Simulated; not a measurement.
This input for CsCl-type LaAs was spoiled on purpose:

```yaml
crystal:
  lattice:
    - [3.7431204613, 0.0, 0.0]
    - [0.0, 3.7431204613, 0.0]
    - [0.0, 0.0, 3.7431204613]
  atoms:
    - { symbol: La, position: [0.0, 0.0, 0.0] }
    - { symbol: As, position: [0.5, 0.5, 0.5] }
basis:
  ecutwfc: 30
  ecutrho_ratio: 4
kpoints:
  mp_grid: { grid: [10, 10, 10] }
hamiltonian:
  xc: r2scan
scf:
  occupations: { method: gaussian, width: 0.05 }
  max_iter: 100
output:
  forces: true
  stress: true
```

Launched as:
```sh
dft run input.yaml --threads 2 --pin off --max-ram 2662MiB --backend cpu --events-out ev --progress --plain --runs-dir out
```

What the program printed:

```
Warning: basis.ecutwfc = 30 eV is below the records' recommended 500 eV, and the density's cutoff is lower with it unless basis.ecutrho_ratio is high enough to keep the records' density cutoff: compare with a run at a higher cutoff
Warning: basis.ecutrho_ratio = 4 (ecutrho = 120 eV) is below the records' recommended 2000 eV
```

```
SCF iter   1: F=—  HF=-10589.422000 eV  |F-HF|=—  |Δ(HF+E_count)|=         —  Δρ=1.40e0  dr2=1.01e3  dr2_τ=1.68e0
SCF iter   2: F=—  HF=-9874.740642 eV  |F-HF|=—  |Δ(HF+E_count)|=    7.15e2  Δρ=8.76e-1  dr2=4.18e2  dr2_τ=1.39e1
SCF iter   3: F=—  HF=-9452.141786 eV  |F-HF|=—  |Δ(HF+E_count)|=    4.23e2  Δρ=1.14e-1  dr2=1.51e1  dr2_τ=4.61e-2
SCF iter   4: F=—  HF=-9442.949475 eV  |F-HF|=—  |Δ(HF+E_count)|=    9.19e0  Δρ=3.75e-2  dr2=2.02e0  dr2_τ=5.70e-4
SCF iter   5: F=—  HF=-9441.419471 eV  |F-HF|=—  |Δ(HF+E_count)|=    1.53e0  Δρ=6.03e-3  dr2=5.39e-2  dr2_τ=4.87e-6
SCF iter   6: F=—  HF=-9441.379131 eV  |F-HF|=—  |Δ(HF+E_count)|=   4.03e-2  Δρ=8.86e-4  dr2=4.30e-4  dr2_τ=2.67e-6
SCF iter   7: F=—  HF=-9441.378918 eV  |F-HF|=—  |Δ(HF+E_count)|=   2.13e-4  Δρ=9.08e-5  dr2=4.10e-6  dr2_τ=3.64e-8
SCF iter   8: F=—  HF=-9441.378917 eV  |F-HF|=—  |Δ(HF+E_count)|=   6.50e-7  Δρ=5.91e-6  dr2=1.97e-8  dr2_τ=1.12e-10
SCF iter   9: F=-9441.378917 eV  HF=-9441.378917 eV  |F-HF|=3.64e-12  |Δ(HF+E_count)|=   1.03e-8  Δρ=1.63e-7  dr2=1.60e-11  dr2_τ=2.02e-14
```

```
SCF 1 converged in 9 iterations: F = -9441.378917 eV  dr2 = 1.60e-11
SCF converged after 9 iterations
Free energy (F): -9441.378917 eV
E sigma→0 (E₀):  -9441.378079 eV
Entropy (-TS):   -0.001676 eV (-0.838 meV/atom)
Fermi energy:    21.537053 eV
--- Forces (eV/Å), atoms counted from 1 ---
  atom   1  La     0.00000000     0.00000000     0.00000000
  atom   2  As     0.00000000     0.00000000     0.00000000
--- Stress (GPa, compression-positive) ---
    -1863.893844       0.000000       0.000000
        0.000000   -1863.893844       0.000000
        0.000000       0.000000   -1863.893844
  P = ⅓ Tr σ = -1863.8938 GPa (-18638.938 kbar)
```

What is wrong with it?

A cutoff far too low. Against the sound input: basis.ecutwfc: 500 → 30 (the cap on iterations is only a precaution).

The run converged all the same; its pressure of -1864 GPa shows the fault against the sound run's. Its energy lies 845370 meV/atom from the sound one. Cost: 0.57 s on 2 threads of Arm Neoverse V1 (shared host), peak memory 0.26 GiB. The run before the change (r²SCAN, 500 eV, 10×10×10 mesh) gave:

```tsv
run	P (GPa)	gap on the mesh (eV)	cell moment (μB)	largest force component (eV/Å)
sound	0.0	metal	–	0.000
spoiled	-1863.9	metal	–	0.000
```

This is a trial structure; measured cells of the compound in the Crystallography Open Database are in space group Fm-3m (rock salt).

Of that run: A displaced or strained copy of the relaxed cell lay 0.5 meV/atom lower, so on this mesh the structure isn't a minimum; in a metal a finer mesh can change so small a difference.
